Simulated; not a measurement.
**SnGeTe2: a single-point run**

The task is a single-point run on SnGeTe2. The structure is shown as the input types it. The cell is built on a prototype (ordering on rocksalt) and needn't be the phase found in nature.

Computed with an electronic-structure code (density functional or hybrid calculation with the settings of its input, plane waves (as first typed), unless a step's input says otherwise).

1 further run of the same task is left out (for a known fault of the program).

## Step 1: The structure to begin with

The structure is tetragonal, space group P4/mmm (No. 123). Conventional cell: a = 4.371 Å, b = 4.371 Å, c = 6.189 Å, α = 90.00°, β = 90.00°, γ = 90.00°. Around Ge (site symmetry 4/mmm) lie 6 Te at 3.09 Å. Te (site symmetry 4/mmm) has 4 Sn at 3.09 Å and 2 Ge at 3.09 Å as nearest neighbours. Sn (site symmetry 4/mmm) is surrounded by 6 Te at 3.09 Å. Around Te (site symmetry 4/mmm) lie 4 Ge at 3.09 Å and 2 Sn at 3.09 Å.

Coordinates:

```
CELL_PARAMETERS angstrom
4.37144 0.00000 0.00000
0.00000 4.37144 0.00000
0.00000 0.00000 6.18876
ATOMIC_POSITIONS crystal
Ge 0.00000 0.00000 0.00000
Te 0.00000 0.00000 0.50000
Sn 0.50000 0.50000 0.50000
Te 0.50000 0.50000 0.00000
```

## Step 2: The calculation

File input.yaml:

```yaml
crystal:
  lattice:
    - [4.3714398914, 0.0, 0.0]
    - [0.0, 4.3714398914, 0.0]
    - [0.0, 0.0, 6.1887558691]
  atoms:
    - { symbol: Ge, position: [0.0, 0.0, 0.0] }
    - { symbol: Te, position: [0.0, 0.0, 0.5] }
    - { symbol: Sn, position: [0.5, 0.5, 0.5] }
    - { symbol: Te, position: [0.5, 0.5, 0.0] }
kpoints:
  mp_grid: { grid: [4, 4, 4] }
hamiltonian:
  xc: pbe
scf:
  occupations: { method: fermi_dirac, width: 0.02 }
  n_extra_bands: 5
  max_iter: 82
output:
  forces: true
  stress: true
  eigenvalues: true
basis:
  ecutrho_ratio: 1
```

Run with:

```bash
$ dft run input.yaml --threads 4 --pin off --max-ram 3686MiB --backend cpu --events-out ev --progress --plain --runs-dir out
```

Q: Will this input give a usable result? If not, why, and what should change?

This run ends as converged, with warnings (cutoff below recommended). Its log warns: «basis.ecutrho_ratio = 1 (ecutrho = 420 eV) is below the records' recommended 1680 eV»

Look at the input: basis.ecutrho_ratio is 1. The density grid can't hold the products of the orbitals.

To check: delete basis.ecutrho_ratio (the default then holds).

Time and hardware: of two timed runs behind this (inputs of 4 atoms), the shorter took 2.3 s of wall time and the longer 2.9 s, on 4 threads of Arm Neoverse N1. Among them: PBE single point, 2.9 s. The hosts were shared with other jobs. The program was a development build.
